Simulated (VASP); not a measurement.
## TiSe: single point with PBE

TiSe:

```xyz
2
Lattice="3.4034 0.0000 0.0000 0.0000 3.4034 0.0000 0.0000 0.0000 3.4034" Properties=species:S:1:pos:R:3 pbc="T T T"
Ti    0.0000    0.0000    0.0000
Se    1.7017    1.7017    1.7017
```

The cell comes from a database or a generator and needn't be the stable form of this composition.

```yaml
Program: VASP 6.6.1
Task: single point
Functional: PBE
Potentials_or_basis: VASP PAW PBE potentials, release 64 (Ti_sv, Se)
Cutoff: 520 eV
k_mesh: 6 × 6 × 6
Occupations: gaussian, width 0.05 eV
Spin: collinear spin, ferromagnetic start
Starting_moments: "[1.0, 0.0] μB"
Further_INCAR_settings: ALGO = Normal; EDIFF = 1e-06; NBANDS = 20
```

```
Pressure                                              : -14.0 GPa
Band gap on the k mesh                                : none (metal or under the smearing width)
Net moment                                            : 0.00 μB per cell
Valence electrons inside the program's atomic spheres : Ti 10.03; Se 3.81
```

Levels at points of the mesh, in eV from the Fermi level:
Spin up:
```csv
k point,band 7,band 8,band 9,band 10,band 11,band 12
"(0.00, 0.00, 0.00)",-1.88,-1.88,-1.54,-1.54,0.81,0.81
"(0.50, 0.00, 0.00)",-2.42,-2.42,-0.95,0.95,1.27,2.42
"(0.50, 0.50, 0.00)",-5.40,-1.70,-0.57,0.05,0.05,0.32
"(0.50, 0.50, 0.50)",-5.43,-5.43,1.45,1.45,2.07,2.07
```
Spin down:
```csv
k point,band 7,band 8,band 9,band 10,band 11,band 12
"(0.00, 0.00, 0.00)",-1.88,-1.88,-1.54,-1.54,0.81,0.81
"(0.50, 0.00, 0.00)",-2.42,-2.42,-0.95,0.95,1.27,2.42
"(0.50, 0.50, 0.00)",-5.40,-1.70,-0.57,0.05,0.05,0.32
"(0.50, 0.50, 0.50)",-5.43,-5.43,1.45,1.45,2.07,2.07
```

Wall time 21 s on 1 thread of AMD EPYC 9R45 96-Core Processor (Zen 5) (shared host), peak memory 0.15 GiB.
